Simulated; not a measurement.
All numbers below come from DFT PBE, scalar-relativistic, plane waves, PAW, and for the lanthanide a 4f-in-core norm-conserving potential. Settings: cutoff 690 eV, Γ-centred meshes spaced at most about 0.3 Å⁻¹, and about 0.25 Å⁻¹ or finer for metals (2π included), Gaussian smearing. No spin polarisation.

Each guess is relaxed in cell and atoms at zero pressure, on a coarse mesh first where it starts far from rest and then on a converged one. The steps can't lower the symmetry of the start, but it can rise. Energies are static (0 K, no zero-point motion).

Two unrelaxed guesses for Ho3PRu:

A.

```
CELL_PARAMETERS angstrom
5.23425 0.00000 0.00000
0.00000 5.23425 0.00000
0.00000 0.00000 5.23425
ATOMIC_POSITIONS crystal
Ho 0.00000 0.50000 0.50000
Ho 0.50000 0.00000 0.50000
Ho 0.50000 0.50000 0.00000
P 0.50000 0.50000 0.50000
Ru 0.00000 0.00000 0.00000
```

B.

```
CELL_PARAMETERS angstrom
4.80023 0.00000 0.00000
0.00000 4.80023 0.00000
0.00000 0.00000 4.80023
ATOMIC_POSITIONS crystal
Ho 0.00000 0.50000 0.50000
Ho 0.50000 0.00000 0.50000
Ho 0.50000 0.50000 0.00000
P 0.00000 0.00000 0.00000
Ru 0.50000 0.50000 0.50000
```

Problem. Which guess leads to the lower structure, and by how much?

Solution. B ends lower, by 63 meV/atom. A: Pm-3m at 28.7 Å³/atom → Pm-3m (antiperovskite type) at 26.7 Å³/atom; B: Pm-3m at 22.1 Å³/atom → Pm-3m (antiperovskite type) at 27.6 Å³/atom. Counting Ho or Ru atoms around P (for each partner element, those within 1.25 times its shortest distance or 1.15 times the sum of covalent radii, where it is the nearest in units of that sum or under 1.3; the shortest distance is added where it exceeds 1.18 times the sum of covalent radii), the end of A has P 6 and the end of B has P 12 from 3.7 Å. End of A. Conventional cell: a = 5.111 Å. Ho is surrounded by 2 P at 2.56 Å, 4 Ru at 3.61 Å and 8 Ho at 3.61 Å; around P lie 6 Ho at 2.56 Å; around Ru lie 12 Ho at 3.61 Å. End of B. Conventional cell: a = 5.167 Å. Ho has 2 Ru at 2.58 Å, 4 P at 3.65 Å and 8 Ho at 3.65 Å; P has 12 Ho at 3.65 Å; Ru has 6 Ho at 2.58 Å.

Ends held by symmetry can be saddle points.

The lanthanide is trivalent by construction, without f bands, f moments or other valences.
